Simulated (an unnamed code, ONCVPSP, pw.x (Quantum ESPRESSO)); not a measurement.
**Equation-of-state test of one ONCV potential (zirconium)**

ONCVPSP 4.0.1.1 (patched build) input, shortened (lines: element, Z, core and valence counts, functional; n l f; lmax; l rc ep ncon nbas qcut; lloc lpopt rc5 dvloc0; l nproj debl; icmod fcfact rcfact), PBE, scalar-relativistic:

```
  Zr 40.00    6    4        4      upf
    1    0    2.00
    2    0    2.00
    2    1    6.00
    3    0    2.00
    3    1    6.00
    3    2   10.00
    4    0    2.00
    4    1    6.00
    4    2    2.00
    5    0    2.00
    2
    0    2.15    0.00    4    7    6.30
    1    2.25    0.00    4    7    5.40
    2    1.95    0.00    4    7    4.20
    4    2    1.40    6.50
    0    2    2.10
    1    2    2.40
    2    2    1.30
    1    0.30    0.00
```

Atomic tests: cutoffs needed: 35 Ha and 45 Ha (the cutoffs (Ha) at which the residual kinetic energy of the hardest occupied pseudo-wave falls to 1 and 0.1 mHa per electron); ghost test: no bound ghost flagged; no localised positive-energy state flagged; largest excitation error: -61 meV (all-electron minus pseudo) for 4s2 4p5 4d2 5s2, out of 4 test configurations.

Crystal test: bcc Zr in pw.x 7.5, no spin, 13³ k-points, Fermi–Dirac smearing 0.01 Ry, cutoffs 105/420 Ry. The reference is all-electron LAPW (unnamed code) with the same functional, mesh and smearing; V0 and B0 come from Birch–Murnaghan fits to the pressures at five volumes. Errors are pseudo minus all-electron; Δ is the rms difference of the E(V) curves that follow from these fits, minima aligned, over ±6 % about the mean V0. Mesh and smearing are coarse, so the numbers serve the comparison and aren't converged zero-temperature values; the lattice is a test structure that the element need not adopt.

All-electron: a0 = 3.582 Å (V0 = 22.98 Å³/atom), B0 = 86.4 GPa.

Question: How far does the potential miss the all-electron equation of state?

Answer: mean pressure error (GPa): +0.16; a0 (Å): 3.584; a0 error (%): +0.06; B0 error (%): +0.3; Δ (meV/atom): 0.8.

```tsv
V (Å³/atom)	P all-electron (GPa)	P pseudo (GPa)
21.920	4.41	4.62
22.497	1.91	2.09
23.074	-0.34	-0.18
23.651	-2.37	-2.22
24.228	-4.19	-4.06
```

Question: At the middle volume, how do free energy and pressure move when the wave cutoff is lowered (ecutrho kept at four times it)?

Answer:

```tsv
cutoff (Ry)	shift of F (meV/atom)	shift of P (GPa)
47	+80.1	+0.21
63	+72.5	-0.58
84	+12.4	-0.58
```

The run at the middle volume (84 k-points, 7 iterations) took about 62 s on one core of a shared host (Neoverse-N1, 64 threads, 124 GiB, load 58).
